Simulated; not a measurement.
# CdGa₂Se₄, a known structure type with other elements, at an estimated volume

```yaml
crystal:
  lattice:
    - [0.00000, 5.77018, 0.00000]
    - [5.77018, 0.00000, 0.00000]
    - [2.88509, 2.88509, -5.21241]
  atoms:
    - { symbol: Ga, position: [0.50000, 0.50000, 0.00000] }
    - { symbol: Ga, position: [0.75000, 0.25000, 0.50000] }
    - { symbol: Cd, position: [0.00000, 0.00000, 0.00000] }
    - { symbol: Se, position: [0.40000, 0.41000, 0.72000] }
    - { symbol: Se, position: [0.59000, 0.12000, 0.28000] }
    - { symbol: Se, position: [0.88000, 0.87000, 0.72000] }
    - { symbol: Se, position: [0.13000, 0.60000, 0.28000] }
```

Level: PBE, no spin polarisation; 420 eV; 5×5×5 Γ-centred mesh; fermi-dirac occupations (width 0.07 eV); the program, fixed geometry.

(1) Is the cell too large or too small?

(2) What is the character of the valence top and the conduction bottom?

(3) What do density and ELF say about some of the short contacts?

(4) Is it stable against the elements?

(5) Which element gives electrons and which takes them?

(6) Where is the largest force?

(7) Metal or insulator? Give the gap.

Origin: a known structure type with other elements, at an estimated volume, so it need not be a known compound.

Results:

(1) The pressure is 5.0 GPa (compression positive), so with the atoms held at these fractions the cell would first expand.

(2) Within 0.7 eV of the edges, the states project mainly on Se p (91 %) below the gap and on Se p (30 %), Cd s (23 %) and Ga s (23 %) above it.

(3) Ga–Se at 2.38 Å: least valence density 0.53 e/Å³ and ELF 0.52 there. Cd–Se at 2.61 Å: least valence density 0.40 e/Å³ and ELF 0.27 there. These are pseudo-fields; inside the PAW spheres they differ from the all-electron ones.

(4) -0.59 eV an atom against the elements' usual phases (free molecules for gases, crystals otherwise, with no correction for O₂ or N₂), so it is bound against them; other compounds may still compete. Relaxing would lower it.

(5) Bader charges in e: Cd +0.70, Ga +0.99, Se -0.67. In the mean Ga gives up most and Se takes most.

(6) The largest is on Se4 (and as large on other atoms): 0.48 eV/Å, components (0.41, -0.24, 0.06). It makes 143° with the line to a nearest neighbour, Ga2 at 2.38 Å, pointing away from it.

(7) The gap is 1.59 eV, direct at the points sampled. A semilocal functional usually gives too small a gap.

The run behind this (7 atoms in its input) took 1.9 min on one thread (processor not recorded). The program was a development build.
